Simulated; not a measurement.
Theory: DFT PBE, scalar-relativistic, plane waves, PAW. All cells share a 420 eV cutoff and Γ-centred k meshes spaced at most about 0.3 Å⁻¹ (about 0.25 or finer for metals, 2π included). No spin polarisation.

Each guess is relaxed in cell and atoms at zero pressure, on a coarse mesh first where it starts far from rest and then on a converged one. The steps can't lower the symmetry of the start, but it can rise. Energies are static (0 K, no zero-point motion).

Two unrelaxed guesses for Si4P:

A.

Space group I-43m (No. 217). a = 5.785 Å, b = 5.785 Å, c = 5.785 Å, α = 90.00°, β = 90.00°, γ = 90.00°
```csv
atom,site,symmetry,x,y,z
Si,8c,.3m,0.3287,0.6713,0.3287
P,2a,-43m,0.0000,0.0000,0.0000
```

B.

Space group I4/m (No. 87). a = 6.210 Å, b = 6.210 Å, c = 3.758 Å, α = 90.00°, β = 90.00°, γ = 90.00°
```
atom  site  symmetry       x       y       z
  Si    8h       m.. 0.1049  0.7071  0.5000
   P    2a     4/m.. 0.0000  0.0000  0.0000
```

Problem. Which guess leads to the lower structure, and by how much?

Solution. B ends lower, by 239 meV/atom. A: I-43m at 19.4 Å³/atom → Im-3m at 16.9 Å³/atom; B: I4/m at 14.5 Å³/atom → I4/mmm at 15.1 Å³/atom. Counting Si atoms around P (those within 1.25 times the shortest such distance or 1.15 times the sum of covalent radii, 1.27 where that leaves under three), the end of A and the end of B both have P 8. End of A. Conventional cell: a = 5.533 Å. Around Si lie 2 P at 2.40 Å and 6 Si at 2.77 Å; around P lie 8 Si at 2.40 Å. End of B. Conventional cell: a = 6.714 Å, c = 3.345 Å. Around Si lie 2 P at 2.55 Å and 7 Si at 2.62–2.86 Å; P has 8 Si at 2.55 Å.

Ends held by symmetry can be saddle points. Neither end is the lowest form computed: that has space group C2/m (No. 12) and lies 155 meV/atom below the better end. Even the lowest of the cells shown lies +0.41 eV/atom against the elements. Some structure types and database cells were kept out of the candidates from the start, so a known form may be missing.
